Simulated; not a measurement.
# Sn started on a Zn site and a Zn vacancy, 3.23 Å apart on the ideal sites in wurtzite ZnO, 95 atoms, charge +1

Method: DFT, PBEsol, PAW, plane waves.

Command:

```sh
dft run in.yaml --threads 8 --pin off --max-ram 118750MiB --runs-dir r --events-out ev --progress --plain --backend cuda --devices 0, --max-vram 170GiB
```

The input less its lattice and atoms (starting moments on atoms near the defect: 1 μB in all):

```yaml
crystal:
  symmetry: { detect: false }
kpoints:
  mp_grid: { grid: [1, 1, 1], shift: [0.25, 0.25, 0.25] }
hamiltonian:
  xc: pbesol
total_charge: 1
magnetization:
  spin_polarized: true
scf:
  occupations: { method: fermi_dirac, width: 0.01 }
relax:
  f_tol: 0.03
  max_steps: 80
  escape_saddle: false
  adjacent_minimum: "off"
output:
  forces: true
  eigenvalues: true
  populations: true
  charged_corrections: { epsilon: 8.3 }
```

Start:

```xyz
95
Lattice="9.6898 0.0000 0.0000 0.0000 11.1888 0.0000 0.0000 0.0000 10.4290" Properties=species:S:1:pos:R:3 pbc="T T T"
Zn    1.5796    0.9206    2.5596
Zn    1.6370    0.9350    7.7941
Zn    0.0001    3.7150    2.6140
Zn    0.0214    3.7448    7.7822
Zn    4.8526    0.9262    2.6136
Zn    4.8209    0.9301    7.8145
Zn    3.2441    3.7488    2.6037
Zn    3.2327    3.7372    7.8393
Zn    1.6433    6.5347    2.5971
Zn    1.5987    6.5036    7.8065
Zn    9.6776    9.3220    2.6168
Zn    0.0249    9.2724    7.8230
Zn    8.0936    0.9696    2.5892
Zn    8.0835    0.9047    7.7986
Zn    6.5029    3.7317    2.5825
Zn    6.4560    3.7661    7.8068
Zn    4.7909    6.5247    2.6178
Zn    4.8879    6.5327    7.8255
Zn    3.2227    9.3111    2.6071
Zn    3.2384    9.3387    7.7964
Zn    8.0953    6.5301    2.6102
Zn    8.0754    6.5404    7.8094
Zn    6.4088    9.3359    2.6058
Zn    6.4600    9.2929    7.8301
Zn    0.0181    1.8412    5.2075
Zn    9.6671    1.8800   10.4277
Zn    3.2537    1.8864    0.0055
Zn    1.6039    4.6558    5.1883
Zn    1.6024    4.6849   10.4257
Zn    9.6888    7.4784    5.2133
Zn    0.0037    7.4453   10.4235
Zn    6.4779    1.8633    5.2021
Zn    6.4611    1.8714   10.4255
Zn    4.8598    4.6429   10.4220
Zn    3.2348    7.4495    5.2261
Zn    3.2452    7.4746   10.4198
Zn    1.6334   10.2718    5.2304
Zn    1.6057   10.2571    0.0091
Zn    8.0683    4.6152    5.1906
Zn    8.0877    4.6490    0.0147
Zn    6.4859    7.4250    5.2405
Zn    6.4490    7.4620   10.4112
Zn    4.8597   10.2803    5.2225
Zn    4.8530   10.2309    0.0225
Zn    8.0895   10.2465    5.2361
Zn    8.0175   10.2534   10.3761
O     0.0128    1.8446    1.9587
O     0.0062    1.8858    7.2118
O     3.2490    1.8285    1.9700
O     3.2223    1.8741    7.1596
O     1.5955    4.6439    1.9368
O     1.6056    4.6534    7.1994
O     0.0289    7.4757    1.9470
O     0.0150    7.4559    7.1673
O     6.4989    1.8347    1.9429
O     6.4463    1.8538    7.2067
O     4.8485    4.6403    1.9394
O     4.8249    4.6666    7.1666
O     3.2267    7.4955    1.9628
O     3.2393    7.4232    7.1760
O     1.6039   10.2632    1.9396
O     1.6592   10.2683    7.1955
O     8.0209    4.6317    1.9811
O     8.0543    4.6726    7.2103
O     6.4752    7.4752    1.9634
O     6.4557    7.4631    7.2235
O     4.8272   10.2609    1.9768
O     4.8090   10.2538    7.1847
O     8.0532   10.2620    1.9831
O     8.0609   10.2828    7.2101
O     1.6210    0.9457    4.5776
O     1.5864    0.9436    9.7795
O     9.6884    3.7419    4.5755
O     9.6820    3.7257    9.7792
O     4.8328    0.9433    4.5363
O     4.8684    0.9381    9.8052
O     3.2226    3.7299    4.5703
O     3.2522    3.7538    9.7686
O     1.6211    6.5133    4.5953
O     1.6282    6.5186    9.7560
O     9.6866    9.3569    4.5787
O     0.0176    9.3334    9.7841
O     8.0915    0.9525    4.5601
O     8.0845    0.9523    9.7755
O     6.4744    3.7240    4.5583
O     6.4482    3.7182    9.7758
O     4.8586    6.5368    4.5716
O     4.8084    6.5574    9.8030
O     3.2177    9.3084    4.5954
O     3.2388    9.3097    9.8038
O     8.0933    6.5571    4.5647
O     8.0970    6.5094    9.7734
O     6.4394    9.3151    4.5821
O     6.4593    9.3134    9.7753
Sn    4.8102    4.6794    5.1863
```

Steps:

| step | energy less the first (eV) | largest force component (eV/Å) |
| --- | --- | --- |
| start | 0.000 | 1.861 |
| 1 | -1.135 | 0.972 |
| 2 | -1.824 | 0.333 |
| 3 | -1.854 | 0.107 |
| 4 | -1.867 | 0.024 |

End:

```
Zn O Sn
1.0
     9.68977    0.00000    0.00000
     0.00000   11.18878    0.00000
     0.00000    0.00000   10.42904
Zn O Sn
46 48 1
Direct
  0.16817 0.08348 0.24998
  0.17126 0.08326 0.74173
  0.99996 0.33151 0.24773
  0.00045 0.33241 0.75018
  0.49621 0.08411 0.25087
  0.49850 0.08326 0.74627
  0.32798 0.32823 0.24186
  0.32518 0.32888 0.75444
  0.16551 0.58312 0.25024
  0.16559 0.58498 0.75089
  0.00159 0.83473 0.24902
  0.00042 0.83408 0.74848
  0.83562 0.08318 0.24884
  0.83640 0.08217 0.74924
  0.67012 0.33020 0.24075
  0.67248 0.32946 0.75657
  0.49996 0.58633 0.24292
  0.50001 0.58972 0.75648
  0.33268 0.83532 0.24770
  0.33368 0.83486 0.74863
  0.83417 0.58466 0.24971
  0.83430 0.58406 0.75214
  0.66602 0.83636 0.24961
  0.66757 0.83503 0.74960
  0.00605 0.16572 0.49998
  0.00159 0.16563 0.99690
  0.33302 0.16412 0.99172
  0.15950 0.41665 0.50144
  0.16461 0.41818 0.99938
  0.99942 0.66745 0.49990
  0.00005 0.66825 0.00028
  0.66796 0.15653 0.50262
  0.66708 0.16368 0.99921
  0.49947 0.41651 0.00421
  0.32662 0.67116 0.50114
  0.33172 0.66810 0.00047
  0.16815 0.91862 0.49702
  0.16662 0.91716 0.99661
  0.84003 0.41873 0.50272
  0.83473 0.41737 0.00040
  0.67291 0.67250 0.50282
  0.66828 0.66827 0.00090
  0.49826 0.92068 0.49854
  0.50029 0.91649 0.99850
  0.83551 0.91732 0.49726
  0.83409 0.91675 0.99947
  0.00027 0.16679 0.18566
  0.00060 0.16753 0.68835
  0.33280 0.16439 0.18230
  0.33606 0.16825 0.70373
  0.16451 0.41727 0.18834
  0.16639 0.41843 0.68951
  0.99999 0.66698 0.18943
  0.99918 0.66644 0.68882
  0.66716 0.16485 0.18843
  0.66904 0.16746 0.68924
  0.50012 0.41605 0.19678
  0.50043 0.41719 0.68857
  0.33244 0.66660 0.19036
  0.33423 0.66560 0.68890
  0.16696 0.91618 0.18526
  0.16693 0.91490 0.68662
  0.83372 0.41762 0.19021
  0.83203 0.41693 0.69015
  0.66714 0.66791 0.19074
  0.66655 0.66579 0.69032
  0.49967 0.91668 0.18725
  0.50116 0.91565 0.68768
  0.83379 0.91675 0.18885
  0.83364 0.91661 0.68676
  0.15194 0.07515 0.43086
  0.16534 0.08230 0.93442
  0.99778 0.33235 0.43757
  0.99936 0.33378 0.93859
  0.51397 0.07871 0.43230
  0.50251 0.08203 0.93783
  0.32659 0.34426 0.43057
  0.33343 0.33604 0.94307
  0.16560 0.58340 0.43978
  0.16631 0.58443 0.93938
  0.99967 0.83154 0.43815
  0.99939 0.83326 0.93751
  0.83637 0.08454 0.43831
  0.83387 0.08310 0.93793
  0.66756 0.33229 0.43928
  0.66580 0.33375 0.94289
  0.50172 0.58319 0.44087
  0.50034 0.58284 0.94302
  0.33462 0.83281 0.43752
  0.33397 0.83272 0.93742
  0.83178 0.58246 0.43959
  0.83331 0.58348 0.94051
  0.66676 0.83403 0.43902
  0.66748 0.83307 0.93851
  0.49516 0.41187 0.49705
```

The calculation finished and met its thresholds.

Time: 9 s of wall time on one NVIDIA GB200 with 8 processor threads, on a host shared with other runs; peak host memory 2.2 GiB.

(1) How much energy did the relaxation gain, and which atom moved most?

The moment started at 1 μB and ended at 1.0 μB; no other spin state is shown. The one k point has no symmetry partners, which can distort the end along one axis.

## Answers

(1) 1.87 eV in 4 steps, from a start with small random displacements; atom 71 (O) moved 0.20 Å, the median atom 0.04 Å (drift of the whole cell removed).
